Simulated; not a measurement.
The elements of this relaxed trial crystal are hidden behind letters.

```
lattice vectors (Å)
   2.6455    0.0000    0.0000
  -1.3228    2.2911    0.0000
   0.0000    0.0000    8.2105
fractional positions
X 0.3333 0.6667 0.2634
X 0.3333 0.6667 0.7366
X 0.6667 0.3333 0.5000
Z 0.6667 0.3333 0.0000
```

Level of theory: DFT PBE, scalar-relativistic, plane waves, PAW. Settings of the last relaxation (4-atom cell): 420 eV, 18×18×6 k points, Gaussian smearing of 0.10 eV, collinear spin.

| Quantity | Value |
| --- | --- |
| Space group | P-6m2 (No. 187) |
| Conventional cell | a = 2.646 Å, c = 8.210 Å |
| Volume per atom | 12.44 Å³ |
| Density | 12.03 g/cm³ |
| Energy over the elements | +0.21 eV/atom |
| Gap on the 18×18×6 mesh of the 4-atom cell | 0 eV (a metal) |
| Net moment per atom | 1.01 μB |

Energies are uncorrected and count from the elements' standard states at the same level.

Q: X is a d-block element of period 4 and Z is a d-block element of period 6. Which elements are they?

A: X = Co, Z = W, so the formula is Co3W. Density times volume gives a mean mass of 12.03 × 12.44/1.6605 = 90.1 u per atom, and this set has 90.2 u. Co on a site of symmetry 3m has 3 Co at 2.47 Å, 6 Co at 2.65 Å and 3 W at 2.65 Å; around Co on a site of symmetry -6m2 lie 6 Co at 2.47 Å and 6 Co at 2.65 Å; around W lie 6 W at 2.65 Å and 6 Co at 2.65 Å. Other sets within the hints have nearly the same mass, so mass alone doesn't settle it; this one was computed.

Spin–orbit coupling, which can matter for W, is left out. The magnetic state reached may not be the lowest. A structure relaxed within its symmetry needn't be a true minimum.

Wall-clock times with 4 atoms in the input, where recorded: PBE single point, 7.7 s; PBE cell relaxation (2 runs), 26 s to 2.7 min each. They ran on 4 threads of Intel Xeon at 2.7 GHz. Launch command: `dft run input.yaml --threads 4 --pin off --max-ram 8192MiB --backend cpu --events-out ev --progress --plain --runs-dir out`. This isn't a like-for-like benchmark. The hosts were shared with other jobs. The program was a development build.
